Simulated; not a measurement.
Level of theory: DFT, PBEsol, scalar-relativistic, collinear spin; plane waves to 420 eV with PAW datasets, 6×6×6 k-mesh, Gaussian smearing of 0.05 eV; PAW files: the program's generated set soft_2.

A crystal of composition XS, relaxed at this level of theory, gives this pattern between 10° and 80°.

Cu Kα1 powder pattern (kinematic, no thermal factors).
```json
{"2θ (°)": "16.09", "relative intensity": "12"}
{"2θ (°)": "24.65", "relative intensity": "100"}
{"2θ (°)": "26.35", "relative intensity": "26"}
{"2θ (°)": "32.51", "relative intensity": "7"}
{"2θ (°)": "37.60", "relative intensity": "26"}
{"2θ (°)": "37.69", "relative intensity": "4"}
{"2θ (°)": "41.14", "relative intensity": "4"}
{"2θ (°)": "42.32", "relative intensity": "33"}
{"2θ (°)": "45.48", "relative intensity": "40"}
{"2θ (°)": "50.54", "relative intensity": "8"}
{"2θ (°)": "53.45", "relative intensity": "9"}
{"2θ (°)": "54.23", "relative intensity": "9"}
{"2θ (°)": "54.29", "relative intensity": "3"}
{"2θ (°)": "56.95", "relative intensity": "1"}
{"2θ (°)": "57.07", "relative intensity": "5"}
{"2θ (°)": "60.44", "relative intensity": "8"}
{"2θ (°)": "61.27", "relative intensity": "5"}
{"2θ (°)": "64.67", "relative intensity": "4"}
{"2θ (°)": "67.19", "relative intensity": "9"}
{"2θ (°)": "68.09", "relative intensity": "1"}
{"2θ (°)": "71.10", "relative intensity": "14"}
{"2θ (°)": "71.26", "relative intensity": "2"}
{"2θ (°)": "73.40", "relative intensity": "10"}
{"2θ (°)": "74.38", "relative intensity": "1"}
{"2θ (°)": "79.63", "relative intensity": "3"}
```

Problem. Which lattice and cell does the pattern come from?

Solution. Tetragonal, space group P4/nmm (No. 129), a = 4.780 Å, b = 4.780 Å, c = 5.504 Å, α = 90.00°, β = 90.00°, γ = 90.00°. The line positions fix the lattice at most, not the space group, and lines under 1 % of the strongest aren't listed; this is the group of the computed cell.

A compound XS has these computed properties.

```json
{
 "Band gap": "zero (metallic)",
 "Density of states at the Fermi level": "about 1 states/(eV·atom)",
 "Magnetic state": "ferromagnetic (the only order tried)",
 "Site spin moments": "X 6.89 μB",
 "Spin moment of the cell": "15.05 μB",
 "f electrons (orthogonalised atomic orbitals)": "X 7.21",
 "Formation energy from the elements (0 K, uncorrected)": "-1.42 eV/atom"
}
```

Sites: X on 2c, S on 2a.

Problem. Which element is X?
A. Gd
B. Dy
C. Eu
D. Tb

Solution. A. X is Gd, so the compound is GdS.

This is a trial structure: such lanthanide and actinide compounds mostly take the rock-salt structure.

Without a U the 4f levels of Gd lie too near the Fermi level, so their share of the states there, and what hangs on it, is overstated. For elements this heavy, spin–orbit coupling would shift levels and gaps; it isn't included here. The run wasn't fully tested for a lower electronic state. Site moments are of spin, integrated over atomic spheres. Only parallel moments were tried, so the real magnetic order may be another.

Timing: the run behind this (4 atoms in its input, 2 SCF iterations) needed 47 s of wall time on 4 threads of Arm Neoverse N1, with a peak memory of 1.1 GiB. The command was `dft run input.yaml --threads 4 --pin off --max-ram 4096MiB --backend cpu --events-out ev --progress --plain --runs-dir out`. The host was shared, and the program was a development build.
